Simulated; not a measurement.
**A plane-wave run on SrScO3**

input.yaml

```yaml
crystal:
  lattice:
    - [4.16690265, -0.0025009, -0.01476435]
    - [-0.0025009, 4.20046393, -0.00959582]
    - [-0.01476435, -0.00959582, 4.22127864]
  atoms:
    - { symbol: Sc, position: [0.021598, 0.972989, 0.013468] }
    - { symbol: Sr, position: [0.479884, 0.494382, 0.524236] }
    - { symbol: O, position: [0.486844, 0.990114, 0.99587] }
    - { symbol: O, position: [0.007199, 0.492413, 0.011215] }
    - { symbol: O, position: [0.982236, 0.994859, 0.504322] }
kpoints:
  mp_grid: { grid: [4, 4, 4], shift: [0.0, 0.5, 0.5] }
magnetization:
  spin_polarized: false
scf:
  occupations: { method: fermi_dirac }
  lower_state_search: "off"
  max_iter: 200
hamiltonian:
  pseudopotentials: { kind: paw }
  xc: r2scan
basis:
  ecutwfc: 500
  fft_grid_basis: typed
output:
  forces: true
  stress: true
  eigenvalues: true
  populations: true
  elf: true
  write_potential: true
  volumetric_format: npy
  dos:
    e_range: [-12, 8]
    de: 0.05
    projected: { site_lists: { O: [O], Sc: [Sc], Sr: [Sr] } }
checkpoint:
  read: saved_state
```

The run starts from an earlier solution of this cell. 

Output (shortened):

```
Pseudopotentials: kind: paw
Pseudopotential: Sc, paw, valence charge 11, recommended cutoff 500 eV (meta_gga), Sc.paw
Pseudopotential: Sr, paw, valence charge 10, recommended cutoff 500 eV (meta_gga), Sr.paw
Pseudopotential: O, paw, valence charge 6, recommended cutoff 500 eV (meta_gga), O.paw
Functional definition: r2SCAN
  exchange = r2scan_x(k0 = k0, k1 = k1, a1 = a1)
  correlation = r2scan_c
Crystal: 5 atoms, lattice volume = 73.883 Å³
Basis set: ecut = 500 eV, 1869 PW (Γ), exchange–correlation on 128×128×128 points (64 copies of the dense FFT grid, shifted against one another)
Bands: 25, of which v1, the nominal top of the filled ones, is band 20 counted from 1 (19 counted from 0)
Symmetry: 1 space group operations
Space group: P1 (ITA 1), of the structure as read, at distance tolerance 4.2e-5 Å
k-points: 32 of 64 (time reversal used)
Initial density: read from a saved state, or passed on in memory by an earlier SCF of this step, an earlier step, the calling program or the single point that the run made first
Functional: x = r2scan, c = r2scan; τ floored in thin density (d = 2e-4 eV/Å³)
SCF iter   1: F=-7408.3684 eV  Δρ=2.06e-3  dr2=4.85e-4  dr2_τ=3.79e-3
SCF iter   2: F=-7408.3694 eV  Δρ=1.16e-3  dr2=2.47e-4  dr2_τ=2.09e-4
SCF iter   3: F=-7408.3694 eV  Δρ=6.85e-4  dr2=1.49e-4  dr2_τ=7.39e-5
SCF iter   4: F=-7408.3695 eV  Δρ=1.20e-4  dr2=1.37e-5  dr2_τ=1.16e-6
SCF iter   5: F=-7408.3695 eV  Δρ=1.06e-4  dr2=1.09e-5  dr2_τ=9.42e-7
SCF iter   6: F=-7408.3696 eV  Δρ=6.95e-5  dr2=3.58e-6  dr2_τ=3.69e-7
SCF iter   7: F=-7408.3696 eV  Δρ=3.48e-5  dr2=1.00e-6  dr2_τ=6.69e-8
SCF iter   8: F=-7408.3696 eV  Δρ=1.23e-5  dr2=1.09e-7  dr2_τ=6.28e-9
SCF iter   9: F=-7408.3696 eV  Δρ=2.38e-6  dr2=3.69e-9  dr2_τ=2.27e-10
Free energy (F): -7408.3696 eV
Harris-Foulkes:  -7408.3696 eV  (|F-HF|=1.06e-10)
Internal energy: -7408.2300 eV  (E = F + TS)
E sigma→0 (E₀):  -7408.2998 eV
Entropy (-TS):   -0.1395 eV (-27.905 meV/atom)
Fermi energy:    6.4370 eV
--- Forces (eV/Å), atoms counted from 1 ---
  atom   1  Sc    -1.8290     0.9567    -0.1989
  atom   2  Sr     0.2781    -0.1996     0.0174
  atom   3  O      1.2904    -0.0776    -0.0189
  atom   4  O      0.0349    -0.5423    -0.0793
  atom   5  O      0.2258    -0.1370     0.2797
--- Stress (GPa, compression-positive) ---
       -3.6749       0.1699      -0.0976
        0.1699      -6.6845       0.3050
       -0.0976       0.3050      -8.4845
  P = ⅓ Tr σ = -6.2813 GPa (-62.813 kbar)
--- Löwdin populations: 5 sites ---
  site symbol       q [e]
     0     Sc      9.9275
     1     Sr      8.2486
     2      O      6.8342
     3      O      6.8540
     4      O      6.8600
  spilling = 0.0071 (of n_electrons = 39.0000)
```

Origin: a known structure type with other elements, at an estimated volume, so it need not be a known compound. Caveats: many states at the Fermi level without spin polarisation, so a magnetic state may lie lower; the k mesh is coarse if the cell is a metal; atoms or cell far from equilibrium.

The run behind this (5 atoms in its input) took 28 s of wall time on one thread (processor not recorded). The program was a development build.
